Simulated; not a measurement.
## TiO₂ (monoclinic HfO2 sites, P2_1/c): zone-centre phonons and dielectric response

Perturbation theory with PBEsol in a plane-wave code on the PBEsol cell, ground state and force constants on a 4×4×4 mesh. The calculation is spin-unpolarised, and the structure need not be a phase that has been made.

It is monoclinic, P2_1/c (No. 14); conventional cell a = 4.781 Å, b = 4.861 Å, c = 5.003 Å, β = 100.1°, 9.54 Å³ an atom. Ti has 7 O at 1.87–2.19 Å; O has 4 Ti at 2.00–2.19 Å; O has 3 Ti at 1.87–2.02 Å.

```yaml
crystal:
  lattice:
    - [4.78045, 0.00000, -0.02484]
    - [0.00000, 4.86136, 0.00000]
    - [-0.84759, 0.00000, 4.93020]
  atoms:
    - { symbol: Ti, position: [0.27861, 0.44504, 0.71357] }
    - { symbol: Ti, position: [0.72139, 0.94504, 0.78643] }
    - { symbol: Ti, position: [0.72139, 0.55496, 0.28643] }
    - { symbol: Ti, position: [0.27861, 0.05496, 0.21357] }
    - { symbol: O, position: [0.44380, 0.74139, 0.96947] }
    - { symbol: O, position: [0.55620, 0.24139, 0.53053] }
    - { symbol: O, position: [0.55620, 0.25861, 0.03053] }
    - { symbol: O, position: [0.44380, 0.75861, 0.46947] }
    - { symbol: O, position: [0.06521, 0.32786, 0.34665] }
    - { symbol: O, position: [0.93479, 0.82786, 0.15335] }
    - { symbol: O, position: [0.93479, 0.67214, 0.65335] }
    - { symbol: O, position: [0.06521, 0.17214, 0.84665] }
```

Optical modes without the longitudinal term:

| ω (cm⁻¹) | degeneracy | IR intensity, summed over the level ((D/Å)²/amu) |
| --- | --- | --- |
| 138 | 1 | 0.00 |
| 184 | 1 | 0.00 |
| 221 | 1 | 0.00 |
| 226 | 1 | 0.87 |
| 230 | 1 | 9.72 |
| 237 | 1 | 0.00 |
| 283 | 1 | 7.90 |
| 297 | 1 | 2.06 |
| 305 | 1 | 0.00 |
| 308 | 1 | 0.00 |
| 309 | 1 | 18.21 |
| 333 | 1 | 95.83 |
| 338 | 1 | 0.00 |
| 360 | 1 | 0.00 |
| 382 | 1 | 2.96 |
| 393 | 1 | 0.00 |
| 401 | 1 | 105.49 |
| 417 | 1 | 133.16 |
| 442 | 1 | 0.00 |
| 467 | 1 | 0.00 |
| 492 | 1 | 0.00 |
| 494 | 1 | 43.92 |
| 502 | 1 | 14.57 |
| 512 | 1 | 0.00 |
| 517 | 1 | 12.14 |
| 569 | 1 | 0.00 |
| 571 | 1 | 0.00 |
| 587 | 1 | 11.81 |
| 628 | 1 | 0.00 |
| 649 | 1 | 0.09 |
| 662 | 1 | 0.00 |
| 729 | 1 | 21.10 |
| 779 | 1 | 0.00 |

The zone-centre optical frequencies run from 138 to 779 cm⁻¹, none imaginary (the rest of the zone wasn't tested). With the long-range field the highest mode reaches 828 cm⁻¹. By the program's warning the force constants, and with them frequencies and ε⁰, aren't converged on this mesh. Of the real levels 15 are infrared active, the strongest at 417 cm⁻¹.

The clamped-ion dielectric constant comes out as a tensor with principal values 7.07, 7.78, 8.08. With the ions relaxed, ε⁰ is a tensor with principal values 21.0, 30.1, 31.0. Born charges, averaged over directions: Ti +5.45, O -2.84 to -2.62 e. The program notes that the ground state's band table doesn't vouch for all the bands that the response reads.

For comparison, on the r2SCAN cell the mean ε∞ is 6.89 with r2SCAN (ground state on 4×4×4; least gap 2.70 eV).

Run times: 7 timed runs behind this took 14 s to 2.6 min of wall time each (median 1.7 min), on one NVIDIA H100 GPU, with 2 threads of AMD EPYC 7R13 (Zen 3). For example: r2SCAN single point (12 atoms), 14 s; PBE band structure (12 atoms), 28 s; r2SCAN relaxation (12 atoms), 92 s; PBE relaxation (12 atoms), 1.7 min; PBEsol phonon run, 1.7 min; PBEsol relaxation (12 atoms), 2.6 min. The times give a sense of scale, and aren't a controlled comparison. The hosts were shared, so the times are rough. The program was a development build.
